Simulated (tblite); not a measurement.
**GFN2-xTB (tblite) on MgCdTe2: a test of settings**

Aim: start from a run with usual settings and see what each changed setting does to the results.

Computed with tblite 0.8.0 (GFN2-xTB (tblite), atoms fixed, no spin polarisation, unless a step's input says otherwise).

### Step 1. Starting point

It takes space group R3m (No. 160, trigonal). The conventional cell has a = 4.609 Å, b = 4.609 Å, c = 22.510 Å, α = 90.00°, β = 90.00°, γ = 120.00°. Mg (site symmetry 3m) has 4 Te at 2.80 Å as nearest neighbours. Cd (site symmetry 3m) has 4 Te at 2.84 Å as nearest neighbours. Te (site symmetry 3m) is surrounded by 3 Mg at 2.80 Å and 1 Cd at 2.84 Å. Te (site symmetry 3m) is surrounded by 1 Mg at 2.80 Å and 3 Cd at 2.84 Å.

Structure file:

```cif
data_structure
_symmetry_space_group_name_H-M 'P 1'
_symmetry_Int_Tables_number 1
_cell_length_a 7.9611
_cell_length_b 7.9611
_cell_length_c 7.9611
_cell_angle_alpha 33.655
_cell_angle_beta 33.655
_cell_angle_gamma 33.655
_cell_volume 138.06
loop_
_atom_site_label
_atom_site_type_symbol
_atom_site_fract_x
_atom_site_fract_y
_atom_site_fract_z
_atom_site_occupancy
Mg1 Mg 0.00083 0.00083 0.00083 1
Cd1 Cd 0.49947 0.49947 0.49947 1
Te1 Te 0.37332 0.37332 0.37332 1
Te2 Te 0.87639 0.87639 0.87639 1
```

The structure type (ordered alloy on zincblende lattice) is imposed and need not be the compound's stable one.

### Step 2. The reference run

run.py

```python
import json
from ase import Atoms
from ase.build import make_supercell
from ase.units import Bohr, GPa, Hartree
from tblite.interface import Calculator

atoms = Atoms(['Mg', 'Cd', 'Te', 'Te'],
              cell=[[2.30468539, 1.33061073, 7.50317133], [-2.30468539, 1.33061073, 7.50317133], [0.0, -2.66122146, 7.50317133]],
              scaled_positions=[[1.000827069, 0.000827069, 0.000827069], [0.499468956, 0.499468956, 0.499468956], [0.373318852, 0.373318852, 0.373318852], [0.876385122, 0.876385122, 0.876385122]],
              pbc=True)
cluster = make_supercell(atoms, [[0, 3, -3], [3, -3, 0], [-1, -1, -1]])
calc = Calculator('GFN2-xTB', cluster.numbers, cluster.positions / Bohr, lattice=cluster.cell[:] / Bohr, periodic=cluster.pbc)
calc.set('temperature', 0.02 / Hartree)
calc.set('max-iter', 150)
res = calc.singlepoint()
levels = res.get('orbital-energies') * Hartree
nv = round(res.get('orbital-occupations').sum() / 2)
cells = len(cluster) // len(atoms)
out = {'energy_per_cell': res.get('energy') * Hartree / cells, 'homo': levels[nv - 1], 'lumo': levels[nv],
       'stress': (-res.get('virial') * Hartree / cluster.get_volume() / GPa).tolist(), 'charges': res.get('charges')[:len(atoms)].tolist(), 'electrons': 2 * nv / cells}
json.dump(out, open('results.json', 'w'))
for key, value in out.items():
    print(key, value)
```

Run with:

```sh
$ python run.py
```

What it wrote:

```text
------------------------------------------------------------
  cycle        total energy    energy error   density error
------------------------------------------------------------
      1     -182.5916833358  -1.8305882E+02   5.3541081E-01
      2     -162.6929244694   1.9898759E+01   3.6109689E-01
      3     -163.0555745600  -3.6265009E-01   9.0151258E-01
      4     -162.4468577690   6.0871679E-01   8.3065721E-01
      5     -197.2843358069  -3.4837478E+01   4.2341251E-01
      6     -202.3077301156  -5.0233943E+00   2.0422533E-01
      7     -200.9771816066   1.3305485E+00   3.0869969E-01
      8     -201.1165125672  -1.3933096E-01   3.1742348E-01
      9     -201.2492228668  -1.3271030E-01   2.6613934E-01
     10     -202.4527375071  -1.2035146E+00   1.3679842E-01
     11     -202.9531227510  -5.0038524E-01   7.2184219E-02
     12     -203.1136350000  -1.6051225E-01   3.9700868E-02
     13     -203.2164966055  -1.0286161E-01   2.2280315E-02
     14     -203.2503216778  -3.3825072E-02   1.5936604E-02
     15     -203.2608103842  -1.0488706E-02   1.0887377E-02
     16     -203.2760171720  -1.5206788E-02   5.0240477E-03
     17     -203.2777230300  -1.7058580E-03   2.3655586E-03
     18     -203.2777550789  -3.2048846E-05   2.1122929E-03
     19     -203.2777647611  -9.6822239E-06   2.0074391E-03
     20     -203.2773293753   4.3538585E-04   1.7850583E-03
     21     -203.2778328835  -5.0350823E-04   7.6404927E-04
     22     -203.2778519800  -1.9096489E-05   6.7990265E-04
     23     -203.2778540505  -2.0705111E-06   4.3578862E-04
     24     -203.2778553090  -1.2584746E-06   8.6573315E-05
     25     -203.2778541135   1.1954637E-06   1.0261972E-04
     26     -203.2778550627  -9.4920259E-07   6.6691729E-05
     27     -203.2778552739  -2.1118734E-07   5.3331702E-05
     28     -203.2778553615  -8.7615661E-08   4.6685302E-05
     29     -203.2778555805  -2.1900829E-07   4.0829591E-05
     30     -203.2778555855  -5.0266351E-09   1.9905900E-05
------------------------------------------------------------

 total:                                  15.624 sec
energy_per_cell -204.8693406867973
homo -9.459423244400604
lumo -7.860932191015128
stress [[1.4500852499516306, -0.00012472236029875184, 1.522944784434638e-06], [-0.00012472236029869302, 1.4499412630567057, 3.566431960664619e-06], [1.5229447844334658e-06, 3.5664319607824397e-06, -0.17494827714125444]]
charges [0.3737783996322822, -0.13189521875856425, -0.13687773914505358, -0.10501339854021571]
electrons 16.0
```

Wall time 16 s (1 thread of Arm Neoverse V1, shared host); peak memory 0.19 GiB.

Gap 1.60 eV; pressure 0.9 GPa. The 108 atoms of the cluster fold only a few k-points onto the zone centre, so gap and energy may not be converged in the cluster's size.

### Step 3. Change: temperature = 0.3

Edit run.py of step 2 so:

```diff
@@ -12,3 +12,3 @@
 calc = Calculator('GFN2-xTB', cluster.numbers, cluster.positions / Bohr, lattice=cluster.cell[:] / Bohr, periodic=cluster.pbc)
-calc.set('temperature', 0.02 / Hartree)
+calc.set('temperature', 0.3 / Hartree)
 calc.set('max-iter', 150)
```

Run with:

```sh
$ python run.py
```

What it wrote:

```text
------------------------------------------------------------
  cycle        total energy    energy error   density error
------------------------------------------------------------
      1     -182.5925068891  -1.8305965E+02   5.3540181E-01
      2     -162.8133925886   1.9779114E+01   3.6182503E-01
      3     -163.1204692591  -3.0707667E-01   8.9325335E-01
      4     -162.7400463028   3.8042296E-01   8.1867429E-01
      5     -197.4055014674  -3.4665455E+01   4.1515150E-01
      6     -202.3090129845  -4.9035115E+00   2.0948667E-01
      7     -201.4172478883   8.9176510E-01   2.9419316E-01
      8     -201.3655026141   5.1745274E-02   2.9228621E-01
      9     -201.4030729473  -3.7570333E-02   2.4520222E-01
     10     -202.2720263802  -8.6895343E-01   1.1695556E-01
     11     -202.8731973471  -6.0117097E-01   7.7974925E-02
     12     -203.0529839520  -1.7978660E-01   3.4813033E-02
     13     -203.1942717202  -1.4128777E-01   2.3150849E-02
     14     -203.2817534374  -8.7481717E-02   1.0989624E-02
     15     -203.2858944010  -4.1409636E-03   9.1364847E-03
     16     -203.2881085018  -2.2141008E-03   6.8675066E-03
     17     -203.2906434531  -2.5349513E-03   1.8343950E-03
     18     -203.2906846539  -4.1200801E-05   1.5885963E-03
     19     -203.2906914958  -6.8419550E-06   1.4052933E-03
     20     -203.2906256845   6.5811314E-05   7.9484463E-04
     21     -203.2906750401  -4.9355537E-05   5.1215826E-04
     22     -203.2907220673  -4.7027198E-05   3.6696678E-04
     23     -203.2907187562   3.3111055E-06   4.3729280E-04
     24     -203.2907224105  -3.6542969E-06   1.3333631E-04
     25     -203.2907220633   3.4719903E-07   5.5243666E-05
     26     -203.2907221969  -1.3362228E-07   4.1496530E-05
     27     -203.2907221953   1.5838850E-09   4.4992478E-05
     28     -203.2907221383   5.7010709E-08   5.1058345E-05
     29     -203.2907217944   3.4390621E-07   6.2428984E-05
     30     -203.2907217964  -2.0497737E-09   6.3170336E-05
     31     -203.2907223477  -5.5126577E-07   2.5288852E-05
     32     -203.2907224104  -6.2674445E-08   1.6889877E-05
------------------------------------------------------------

 total:                                  16.896 sec
energy_per_cell -204.8823082474432
homo -9.464227231826905
lumo -7.8198461035118525
stress [[1.625724058942794, -0.00012392549051990471, 1.6158539517504515e-06], [-0.00012392549051998, 1.625580996538951, 3.482485803727254e-06], [1.6158539517655803e-06, 3.4824858037334394e-06, 0.033409758854128]]
charges [0.3721892153254865, -0.1321430662723535, -0.1362578609119444, -0.10378249068653897]
electrons 16.0
```

Wall time 18 s (1 thread of Arm Neoverse V1, shared host); peak memory 0.19 GiB.

Against the reference run the gap moves by +0.05 eV and the energy by -3.2 meV/atom.

### Step 4. Change: accuracy = 10.0

Edit run.py of step 3 so:

```diff
@@ -12,4 +12,5 @@
 calc = Calculator('GFN2-xTB', cluster.numbers, cluster.positions / Bohr, lattice=cluster.cell[:] / Bohr, periodic=cluster.pbc)
-calc.set('temperature', 0.3 / Hartree)
+calc.set('temperature', 0.02 / Hartree)
 calc.set('max-iter', 150)
+calc.set('accuracy', 10.0)
 res = calc.singlepoint()
```

Run with:

```sh
$ python run.py
```

What it wrote:

```text
------------------------------------------------------------
  cycle        total energy    energy error   density error
------------------------------------------------------------
      1     -182.5916843940  -1.8305883E+02   5.3541072E-01
      2     -162.6929379529   1.9898746E+01   3.6109835E-01
      3     -163.0558905185  -3.6295257E-01   9.0151112E-01
      4     -162.4470607238   6.0882979E-01   8.3065466E-01
      5     -197.2842358701  -3.4837175E+01   4.2341620E-01
      6     -202.3076479055  -5.0234120E+00   2.0423050E-01
      7     -200.9770790046   1.3305689E+00   3.0870420E-01
      8     -201.1164424359  -1.3936343E-01   3.1742880E-01
      9     -201.2491398198  -1.3269738E-01   2.6614237E-01
     10     -202.4527300681  -1.2035902E+00   1.3679737E-01
     11     -202.9531070731  -5.0037701E-01   7.2184941E-02
     12     -203.1136343963  -1.6052732E-01   3.9699937E-02
     13     -203.2164949342  -1.0286054E-01   2.2280101E-02
     14     -203.2503201074  -3.3825173E-02   1.5936809E-02
     15     -203.2608092885  -1.0489181E-02   1.0887707E-02
     16     -203.2760173262  -1.5208038E-02   5.0242749E-03
     17     -203.2777229992  -1.7056731E-03   2.3655835E-03
     18     -203.2777550482  -3.2048964E-05   2.1123067E-03
     19     -203.2777647300  -9.6818078E-06   2.0074486E-03
     20     -203.2773293186   4.3541138E-04   1.7851082E-03
     21     -203.2778328466  -5.0352802E-04   7.6403310E-04
     22     -203.2778519485  -1.9101848E-05   6.7989254E-04
     23     -203.2778540189  -2.0703990E-06   4.3577977E-04
     24     -203.2778552772  -1.2583439E-06   8.6560351E-05
------------------------------------------------------------

 total:                                  13.463 sec
energy_per_cell -204.8693403760866
homo -9.459227066921429
lumo -7.861380339105434
stress [[1.4508422478883933, -0.00012324844247031208, 7.018694612172191e-07], [-0.00012324844247029625, 1.450699883747218, 4.016029492695469e-06], [7.018694612025354e-07, 4.016029492676372e-06, -0.17441988432044736]]
charges [0.37373038645616796, -0.13199533648774397, -0.13676555311791985, -0.10488524314819206]
electrons 16.0
```

It took 14 s on 1 thread of Arm Neoverse V1, shared host; peak memory 0.19 GiB.

Against the reference run the gap moves by 0.00 eV and the energy by 0.0 meV/atom.

### Step 5. Change: mixer-damping = 0.7

Edit run.py of step 4 so:

```diff
@@ -14,3 +14,3 @@
 calc.set('max-iter', 150)
-calc.set('accuracy', 10.0)
+calc.set('mixer-damping', 0.7)
 res = calc.singlepoint()
```

Run with:

```sh
$ python run.py
```

What it wrote:

```text
------------------------------------------------------------
  cycle        total energy    energy error   density error
------------------------------------------------------------
      1     -182.5916833358  -1.8305882E+02   5.3541081E-01
      2      30.16890460200   2.1276059E+02   1.0898523E+00
      3     -125.8463247066  -1.5601523E+02   1.3292063E+00
      4     -93.36243590970   3.2483889E+01   1.1848176E+00
      5     -171.4881108774  -7.8125675E+01   9.1034660E-01
      6     -196.8669771637  -2.5378866E+01   4.8091308E-01
      7     -194.7110311215   2.1559460E+00   4.4570702E-01
      8     -198.6943344940  -3.9833034E+00   4.1108127E-01
      9     -199.9894542061  -1.2951197E+00   3.4430737E-01
     10     -198.2772868273   1.7121674E+00   4.1516164E-01
     11     -202.4902573378  -4.2129705E+00   2.0551386E-01
     12     -203.0890916332  -5.9883430E-01   1.2391627E-01
     13     -203.1539620391  -6.4870406E-02   1.1079937E-01
     14     -203.1413192733   1.2642766E-02   1.1606563E-01
     15     -203.1690009968  -2.7681724E-02   1.0117104E-01
     16     -203.2596121778  -9.0611181E-02   3.7321763E-02
     17     -203.2640867201  -4.4745422E-03   3.0997372E-02
     18     -203.2643584406  -2.7172058E-04   2.8421728E-02
     19     -203.2657721655  -1.4137249E-03   2.2686851E-02
     20     -203.2749141379  -9.1419724E-03   1.1565649E-02
     21     -203.2765821083  -1.6679704E-03   8.0791370E-03
     22     -203.2773860997  -8.0399141E-04   4.7722238E-03
     23     -203.2776483638  -2.6226407E-04   1.7679652E-03
     24     -203.2777368502  -8.8486379E-05   1.1532755E-03
     25     -203.2778274496  -9.0599455E-05   5.7864226E-04
     26     -203.2778525526  -2.5102933E-05   4.2213262E-04
     27     -203.2778529724  -4.1979467E-07   3.9755681E-04
     28     -203.2778541370  -1.1646074E-06   4.2093104E-04
     29     -203.2778498856   4.2513423E-06   3.8364252E-04
     30     -203.2778540723  -4.1866290E-06   2.3995227E-04
     31     -203.2778551161  -1.0438749E-06   1.4470476E-04
     32     -203.2778549428   1.7330433E-07   1.6236710E-04
     33     -203.2778548245   1.1828965E-07   1.7471878E-04
     34     -203.2778550985  -2.7398346E-07   1.3827983E-04
     35     -203.2778554338  -3.3531310E-07   5.7074658E-05
     36     -203.2778554976  -6.3797501E-08   4.9605445E-05
     37     -203.2778554072   9.0464681E-08   6.5380716E-05
     38     -203.2778551968   2.1038440E-07   8.9678211E-05
     39     -203.2778548746   3.2218551E-07   1.1345022E-04
     40     -203.2778549874  -1.1279892E-07   1.0599594E-04
     41     -203.2778554572  -4.6981015E-07   5.8245989E-05
     42     -203.2778555953  -1.3810268E-07   2.3170714E-05
     43     -203.2778555942   1.1533245E-09   1.9718206E-05
------------------------------------------------------------

 total:                                  19.772 sec
energy_per_cell -204.86934069549
homo -9.459409460989757
lumo -7.861186133811132
stress [[1.450393192522238, -0.00012221081195476152, -1.8979553350410904e-06], [-0.00012221081195477543, 1.4502519645518424, 5.447996312095739e-06], [-1.8979553349941453e-06, 5.447996312148794e-06, -0.1748103182447587]]
charges [0.37379315327810625, -0.1319602042016923, -0.13686783928958765, -0.10496502499638208]
electrons 16.0
```

It took 21 s on 1 thread of Arm Neoverse V1, shared host; peak memory 0.19 GiB.

Against the reference run the gap moves by 0.00 eV and the energy by 0.0 meV/atom.

### Step 6. Change: temperature = 2.0

Edit run.py of step 5 so:

```diff
@@ -12,5 +12,4 @@
 calc = Calculator('GFN2-xTB', cluster.numbers, cluster.positions / Bohr, lattice=cluster.cell[:] / Bohr, periodic=cluster.pbc)
-calc.set('temperature', 0.02 / Hartree)
+calc.set('temperature', 2.0 / Hartree)
 calc.set('max-iter', 150)
-calc.set('mixer-damping', 0.7)
 res = calc.singlepoint()
```

Run with:

```sh
$ python run.py
```

What it wrote:

```text
------------------------------------------------------------
  cycle        total energy    energy error   density error
------------------------------------------------------------
      1     -193.5967479875  -1.9406389E+02   4.6554493E-01
      2     -183.0261181486   1.0570630E+01   3.6687297E-01
      3     -163.4059615493   1.9620157E+01   8.0788076E-01
      4     -159.3115098180   4.0944517E+00   8.5562953E-01
      5     -186.0938984848  -2.6782389E+01   2.8421634E-01
      6     -209.1054936436  -2.3011595E+01   1.9968676E-01
      7     -209.6868165312  -5.8132289E-01   2.0026349E-01
      8     -209.8158712587  -1.2905473E-01   1.8961418E-01
      9     -206.5055058724   3.3103654E+00   1.9649913E-01
     10     -209.2678465248  -2.7623407E+00   1.7849224E-01
     11     -209.0314792308   2.3636729E-01   1.6724616E-01
     12     -169.4555208262   3.9575958E+01   2.5091636E-01
     13     -192.5539965589  -2.3098476E+01   1.8573396E-01
     14     -209.4556815222  -1.6901685E+01   9.4702786E-02
     15     -208.6752314154   7.8045011E-01   6.8422300E-02
     16     -210.3371866942  -1.6619553E+00   5.0685009E-02
     17     -210.1384532404   1.9873345E-01   5.1325024E-02
     18     -210.1702168748  -3.1763634E-02   5.0051355E-02
     19     -210.3622727793  -1.9205590E-01   4.4239383E-02
     20     -210.3979022321  -3.5629453E-02   3.9551058E-02
     21     -210.4121365152  -1.4234283E-02   3.5383487E-02
     22     -210.4216376236  -9.5011084E-03   2.3338974E-02
     23     -210.4495563572  -2.7918734E-02   1.3910948E-02
     24     -210.4614677669  -1.1911410E-02   9.3409528E-03
     25     -210.4649754564  -3.5076895E-03   6.8047781E-03
     26     -210.4647326701   2.4278625E-04   6.3441846E-03
     27     -210.4653994415  -6.6677138E-04   5.4749688E-03
[... 57 lines of this table left out ...]
     85     -210.4667705403  -4.5073696E-07   6.3196516E-05
     86     -210.4667701433   3.9698716E-07   7.1205355E-05
     87     -210.4667700801   6.3130244E-08   6.9520174E-05
     88     -210.4667705553  -4.7516497E-07   4.7142829E-05
     89     -210.4667707049  -1.4957746E-07   4.3251245E-05
     90     -210.4667712458  -5.4091976E-07   2.8464788E-05
     91     -210.4667713195  -7.3735123E-08   2.6711242E-05
     92     -210.4667713326  -1.3084730E-08   2.6219250E-05
     93     -210.4667712854   4.7194135E-08   2.8638119E-05
     94     -210.4667712478   3.7669110E-08   3.1399150E-05
     95     -210.4667713730  -1.2522040E-07   3.0564331E-05
     96     -210.4667714186  -4.5635232E-08   2.9499594E-05
     97     -210.4667714858  -6.7194861E-08   1.7479686E-05
------------------------------------------------------------

 total:                                  38.400 sec
energy_per_cell -212.11453941492076
homo -9.421685729520869
lumo -7.4271876053421835
stress [[9.92800400073471, -2.6153236786632902e-05, 2.781777985270437e-07], [-2.6153236786694238e-05, 9.927973811214589, 2.7347187773316335e-07], [2.7817779846709836e-07, 2.7347187786423937e-07, 8.17418753530566]]
charges [0.08383841179468254, -0.09364168227138658, 0.009055407251128689, 0.0006329694581795609]
electrons 16.0
```

Wall time 39 s (1 thread of Arm Neoverse V1, shared host); peak memory 0.19 GiB.

Against the reference run the gap moves by +0.40 eV and the energy by -1811.3 meV/atom. At a high electronic temperature the free energy holds a large −TS term.

### Step 7. Change: cluster = 1x1x1

Edit run.py of step 6 so:

```diff
@@ -10,5 +10,5 @@
               pbc=True)
-cluster = make_supercell(atoms, [[0, 3, -3], [3, -3, 0], [-1, -1, -1]])
+cluster = make_supercell(atoms, [[0, 1, -1], [1, -1, 0], [-1, -1, -1]])
 calc = Calculator('GFN2-xTB', cluster.numbers, cluster.positions / Bohr, lattice=cluster.cell[:] / Bohr, periodic=cluster.pbc)
-calc.set('temperature', 2.0 / Hartree)
+calc.set('temperature', 0.02 / Hartree)
 calc.set('max-iter', 150)
```

Run with:

```sh
$ python run.py
```

What it wrote:

```text
[... start of the log left out ...]
    123     -19.67452021971  -6.6117385E-03   2.8608490E-01
    124     -19.72073171171  -4.6211492E-02   2.7952686E-01
    125     -20.52113410468  -8.0040239E-01   2.1369467E-01
    126     -20.20566857189   3.1546553E-01   2.4879754E-01
    127     -20.55248613226  -3.4681756E-01   2.1781577E-01
    128     -20.25148837168   3.0099776E-01   2.4726148E-01
    129     -20.53069395598  -2.7920558E-01   2.2127227E-01
    130     -20.54872755840  -1.8033602E-02   2.2032975E-01
    131     -20.48130686807   6.7420690E-02   2.2635937E-01
    132     -20.46943837270   1.1868495E-02   2.2741809E-01
    133     -20.48169984519  -1.2261472E-02   2.2638303E-01
    134     -20.38418203661   9.7517809E-02   2.3748259E-01
    135     -20.44723496245  -6.3052926E-02   2.3223288E-01
    136     -20.43597851484   1.1256448E-02   2.3314270E-01
    137     -20.36075806327   7.5220452E-02   2.3928699E-01
    138     -20.33056368334   3.0194380E-02   2.4176591E-01
    139     -20.45462000708  -1.2405632E-01   2.3015820E-01
    140     -20.62927925994  -1.7465925E-01   2.1076942E-01
    141     -20.77830064845  -1.4902139E-01   1.8890600E-01
    142     -20.92120171668  -1.4290107E-01   1.6374578E-01
    143     -20.91804664083   3.1550759E-03   1.5494800E-01
    144     -21.02324222468  -1.0519558E-01   1.3981995E-01
    145     -20.96477069865   5.8471526E-02   1.4688829E-01
    146     -20.94909250423   1.5678194E-02   1.4906902E-01
    147     -21.07243173575  -1.2333923E-01   1.3163271E-01
    148     -21.06203922088   1.0392515E-02   1.3386456E-01
    149     -21.08249479221  -2.0455571E-02   1.2946128E-01
    150     -20.99139174598   9.1103046E-02   1.4051156E-01
------------------------------------------------------------

 total:                                   1.050 sec
tblite.exceptions.TBLiteRuntimeError: SCF not converged in 150 cycles
```

Wall time 1.8 s (1 thread of Arm Neoverse V1, shared host); peak memory 0.091 GiB.

The run did not converge.

### Step 8. Results

| change | ends | gap (eV) | energy (meV/atom) | pressure (GPa) | time |
| --- | --- | --- | --- | --- | --- |
| none | converged | 1.60 | 0 | 0.9 | 16 s |
| temperature = 0.3 | converged | +0.05 | -3.2 | +0.2 | 18 s |
| accuracy = 10.0 | converged | 0.00 | 0.0 | 0.0 | 14 s |
| mixer-damping = 0.7 | converged | 0.00 | 0.0 | 0.0 | 21 s |
| temperature = 2.0 | converged | +0.40 | -1811.3 | +8.4 | 39 s |
| cluster = 1x1x1 | not converged | – | – | – | 1.8 s |

The first row holds values, the others changes from it. Keys are the program's: temperature in eV (tblite) or K (CP2K), cutoffs in Ry, CUTOFP in Å. Among the numerical settings, temperature = 2.0 moves the energy most (-1811.3 meV/atom). 1 of the 5 changes gave no result. The changed runs test settings; they are no properties of the crystal.
